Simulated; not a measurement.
Method: PBE, no spin polarisation; PAW, plane waves to 420 eV, 7×7×3 Γ-centred mesh, cold occupations (width 0.1177 eV), atoms fixed.

Computed maps in the lattice plane spanned by a (left to right, 3.71 Å, 11 points from zero) and b (bottom to top, 3.71 Å, 11 points from zero), 90° apart, at height 0.500 along c. The fields are smooth PAW ones with compensation charges, not the true ones near nuclei.

Valence density. Digits on a logarithmic scale: 0 up to 0.03 e/Å³, each further digit a factor of 1.6, 9 from 1.3 e/Å³ up:
```
57998654554
69999855555
69999855555
68999754554
56887545555
55555457886
64554579998
65555589999
65555589999
54554568997
45666556665
```

Q: The cell is LuClO. Which atoms lie within 0.2 Å of this plane, and where (fractions of a and b)?

A: O at (0.75, 0.25), O at (0.25, 0.75). The whole cell:
```xyz
6
Lattice="3.7129 0.0000 0.0000 0.0000 3.7129 0.0000 0.0000 0.0000 8.2393" Properties=species:S:1:pos:R:3 pbc="T T T"
Lu    2.7847    2.7847    3.0258
Lu    0.9282    0.9282    5.2135
Cl    0.9282    0.9282    1.4155
Cl    2.7847    2.7847    6.8238
O     2.7847    0.9282    4.1196
O     0.9282    2.7847    4.1196
```

Origin: a known structure type with other elements, at an estimated volume, so it need not be a known compound.

Cost: the run behind this (6 atoms in its input) took 49 s (wall time) on one thread (processor not recorded). The program was a development build.
